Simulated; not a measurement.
# Na-23 NMR of the central transition in Na₃YCl₆ with one atom moved

Cell: a diffraction structure from the COD, relaxed with PBE at fixed cell and then changed (atom 15 (Cl) moved by 0.05 Å).

```cif
data_structure
_symmetry_space_group_name_H-M 'P 1'
_symmetry_Int_Tables_number 1
_cell_length_a 6.8558
_cell_length_b 7.2550
_cell_length_c 12.1574
_cell_angle_alpha 90.000
_cell_angle_beta 123.454
_cell_angle_gamma 90.000
_cell_volume 504.51
loop_
_atom_site_label
_atom_site_type_symbol
_atom_site_fract_x
_atom_site_fract_y
_atom_site_fract_z
_atom_site_occupancy
Na1 Na 0.28762 0.57908 0.76003 1
Na2 Na 0.71238 0.07908 0.73997 1
Na3 Na 0.71238 0.42092 0.23997 1
Na4 Na 0.28762 0.92092 0.26003 1
Na5 Na 0.50000 0.00000 0.00000 1
Na6 Na 0.50000 0.50000 0.50000 1
Y7 Y 0.00000 0.50000 0.00000 1
Y8 Y 0.00000 0.00000 0.50000 1
Cl9 Cl 0.90358 0.43328 0.76030 1
Cl10 Cl 0.09642 0.93328 0.73970 1
Cl11 Cl 0.09642 0.56672 0.23970 1
Cl12 Cl 0.90358 0.06672 0.26030 1
Cl13 Cl 0.25045 0.19415 0.08060 1
Cl14 Cl 0.74955 0.69415 0.41940 1
Cl15 Cl 0.74852 0.80660 0.91503 1
Cl16 Cl 0.25045 0.30585 0.58060 1
Cl17 Cl 0.38105 0.68010 0.06585 1
Cl18 Cl 0.61895 0.18010 0.43415 1
Cl19 Cl 0.61895 0.31990 0.93415 1
Cl20 Cl 0.38105 0.81990 0.56585 1
```

Atoms are numbered from 1 in the order listed; like atoms form one site, named after its first atom.

The numbers come from a DFT calculation (PBE, plane waves and PAW, scalar-relativistic, 420 eV cutoff, Γ-centred 5×4×3 k-points, Fermi–Dirac smearing 0.02 eV).

Na-23 has I = 3/2 and Q = 104.0 mb (Pyykkö 2018); at 11.7 T its Larmor frequency is ν₀ = 131.8 MHz. Only the quadrupole interaction is simulated: positions count from each site's isotropic chemical shift, and J coupling is left out, as are shift anisotropy and dipolar coupling, which fast spinning averages.

Q: Simulate the second-order pattern (fast magic-angle spinning, Gaussian broadening 0.04 kHz) of site Na2 (4 Cl at 2.81–2.84 Å; also 2 Cl at 3.12–3.27 Å).

A: The calculation gives C_Q = -1.39 MHz and η = 0.59, so ν_Q = 0.695 MHz and the centre of gravity lies at -3.10 ppm (-0.408 kHz).

```json
{"offset (kHz)": "-1.018", "height": "0"}
{"offset (kHz)": "-0.984", "height": "2"}
{"offset (kHz)": "-0.950", "height": "7"}
{"offset (kHz)": "-0.916", "height": "9"}
{"offset (kHz)": "-0.882", "height": "9"}
{"offset (kHz)": "-0.848", "height": "9"}
{"offset (kHz)": "-0.814", "height": "13"}
{"offset (kHz)": "-0.780", "height": "23"}
{"offset (kHz)": "-0.746", "height": "27"}
{"offset (kHz)": "-0.712", "height": "29"}
{"offset (kHz)": "-0.678", "height": "31"}
{"offset (kHz)": "-0.644", "height": "33"}
{"offset (kHz)": "-0.610", "height": "37"}
{"offset (kHz)": "-0.576", "height": "44"}
{"offset (kHz)": "-0.542", "height": "74"}
{"offset (kHz)": "-0.508", "height": "100"}
{"offset (kHz)": "-0.474", "height": "80"}
{"offset (kHz)": "-0.440", "height": "73"}
{"offset (kHz)": "-0.406", "height": "72"}
{"offset (kHz)": "-0.372", "height": "79"}
{"offset (kHz)": "-0.338", "height": "92"}
{"offset (kHz)": "-0.304", "height": "81"}
{"offset (kHz)": "-0.270", "height": "65"}
{"offset (kHz)": "-0.236", "height": "56"}
{"offset (kHz)": "-0.202", "height": "51"}
{"offset (kHz)": "-0.168", "height": "47"}
{"offset (kHz)": "-0.134", "height": "44"}
{"offset (kHz)": "-0.100", "height": "41"}
{"offset (kHz)": "-0.066", "height": "38"}
{"offset (kHz)": "-0.032", "height": "26"}
{"offset (kHz)": "0.002", "height": "4"}
{"offset (kHz)": "0.036", "height": "0"}
```

The run took 3 min of wall time (3 min of CPU time) and 1.3 GiB at its peak, on 1 thread of Arm Neoverse V2 (aarch64; 8 cores open to the job, memory cap 3.0 GiB, no GPU), a shared host with a load of 0.4 a core.
